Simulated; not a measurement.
Here is an unrelaxed guess for Zr₂PbO.

```
CELL_PARAMETERS angstrom
2.17732 1.25707 4.77739
-2.17732 1.25707 4.77739
0.00000 -2.51415 4.77739
ATOMIC_POSITIONS crystal
Zr 0.38444 0.38444 0.38444
Zr 0.61556 0.61556 0.61556
Pb 0.00000 0.00000 0.00000
O 0.50000 0.50000 0.50000
```

All numbers below come from DFT PBE, scalar-relativistic, plane waves, PAW. Plane waves to 420 eV, a k mesh through Γ of 6×6×6 on the computed 4-atom cell and Gaussian smearing (0.10 eV); no spin polarisation.

Formation energies are uncorrected and refer to the elements' standard structures at the same level (O₂ as a molecule).

Problem. Estimate its pressure, forces and energy as it stands.

Solution. The pressure is 72.1 GPa (the mean over three directions, positive in compression), the largest force is 8.33 eV/Å, and the energy is +0.97 eV/atom against the elements. The shortest distance is 1.66 Å.

Problem. Is it a good guess?

Solution. A poor one: relaxing gains about 1.8 eV/atom (the start's value is from the coarse mesh, so the gain is rough) in 20 ionic steps and ends at −0.82 eV/atom on the finer mesh. The symmetry stays R-3m (No. 166). The volume per atom grows by 49.0 %, from 19.6 to 29.2 Å³. The shortest distance goes from 1.66 Å (Zr–O) to 1.95 Å (Zr–O). The ratio c/a of the conventional cell changes by a factor of 1.29. Conventional cell: a = 4.573 Å, c = 19.364 Å. Zr is surrounded by 1 O at 1.95 Å, 3 Pb at 2.94 Å and 4 Zr at 3.68–3.89 Å; Pb is surrounded by 6 Zr at 2.94 Å; O has 2 Zr at 1.95 Å.

The last run used a 12×12×12 mesh for its 4-atom cell and Gaussian smearing of 0.10 eV. These runs have no spin–orbit coupling, which can matter for Pb. The relaxation can't lower the symmetry of the start, and the grade says only how near the guess is to its own end. A structure relaxed within its symmetry needn't be a true minimum. Another cell of Zr2PbO relaxed alike, in P4/nmm, lies 0.44 eV/atom lower, so this cell isn't the stable form at this level.

Wall time of the runs, where recorded: PBE single point (2 runs, 4 atoms), 10 to 58 s each; PBE cell relaxation (3 runs, 4 to 8 atoms), 2.8 to 13 min each. They ran on one thread of AMD EPYC (Zen 3). Launch command: `dft run input.yaml --threads 1 --pin off --max-ram 2560MiB --backend cpu --events-out ev --progress --plain --runs-dir out`. Each time covers all that its run computed. The hosts were shared with other jobs. The program was a development build.
